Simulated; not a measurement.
System: EuCl$_{2}$, 6 atoms in the cell.

```xyz
6
Lattice="4.9215 0.0000 0.0000 0.0000 4.9215 0.0000 0.0000 0.0000 6.9600" Properties=species:S:1:pos:R:3 pbc="T T T"
Eu    0.0000    0.0000    0.0000
Eu    2.4607    2.4607    3.4800
Cl    0.0000    2.4607    1.7400
Cl    2.4607    0.0000    1.7400
Cl    0.0000    2.4607    5.2200
Cl    2.4607    0.0000    5.2200
```

These are results of HSE06, plane waves, PAW datasets (generated hard set) (development build), not measurements.

Cutoff 700 eV; exchange singularity: regularized; k-mesh 4×4×3 Γ-centred; Fermi–Dirac smearing of 0.05 eV; starting moments Eu1 7, Eu2 -7 μB; no spin–orbit coupling.

(1) How large is the gap on this mesh, is it direct, and where do the band edges lie (fractions of the reciprocal vectors of this cell)?

(2) List the levels near the gap for spin up at (0.000, 0.000, 0.000), (0.000, 0.250, 0.333), (0.000, -0.500, 0.000), (0.000, -0.500, 0.333), (0.250, 0.250, 0.333), (-0.500, -0.500, 0.000), in eV from the top of the valence band (v1 is the highest filled band, c1 the lowest empty one).

(3) List the levels near the gap for spin down at (0.000, 0.000, 0.000), (0.000, 0.250, 0.333), (0.000, -0.500, 0.000), (0.000, -0.500, 0.333), (0.250, 0.250, 0.333), (-0.500, -0.500, 0.000), in eV from the top of the valence band (v1 is the highest filled band, c1 the lowest empty one).

Answers

(1) 3.77 eV, indirect from (-0.500, -0.500, 0.000) to (0.000, 0.000, 0.000); the smallest direct gap is 3.84 eV.

(2) 
```
                      k     v4     v3     v2     v1    c1    c2    c3
  (0.000, 0.000, 0.000)  -0.10  -0.10  -0.10  -0.07  3.77  3.92  4.46
  (0.000, 0.250, 0.333)  -0.14  -0.13  -0.10  -0.09  4.51  4.87  5.07
 (0.000, -0.500, 0.000)  -0.14  -0.14  -0.11  -0.07  4.45  4.99  5.06
 (0.000, -0.500, 0.333)  -0.14  -0.13  -0.11  -0.08  4.76  4.97  5.37
  (0.250, 0.250, 0.333)  -0.14  -0.14  -0.13  -0.08  4.57  4.73  5.06
(-0.500, -0.500, 0.000)  -0.15  -0.15  -0.13   0.00  3.84  3.93  5.52
```

(3) 
```tsv
k	v4	v3	v2	v1	c1	c2	c3
(0.000, 0.000, 0.000)	-0.10	-0.10	-0.10	-0.07	3.77	3.92	4.46
(0.000, 0.250, 0.333)	-0.14	-0.13	-0.10	-0.09	4.51	4.87	5.07
(0.000, -0.500, 0.000)	-0.14	-0.14	-0.11	-0.07	4.45	4.99	5.06
(0.000, -0.500, 0.333)	-0.14	-0.13	-0.11	-0.08	4.76	4.97	5.37
(0.250, 0.250, 0.333)	-0.14	-0.14	-0.13	-0.08	4.57	4.73	5.06
(-0.500, -0.500, 0.000)	-0.15	-0.15	-0.13	0.00	3.84	3.93	5.52
```

A gap read on the mesh is an upper bound of this method's gap, since the mesh can miss a band edge. The cell is a model and need not be the structure known for this compound. Spin–orbit coupling is left out; with heavy elements it can shift the gap and split levels by tenths of an eV. With an open f shell the self-consistent state may not be the lowest one. Potentials made with PBE were used with another functional.
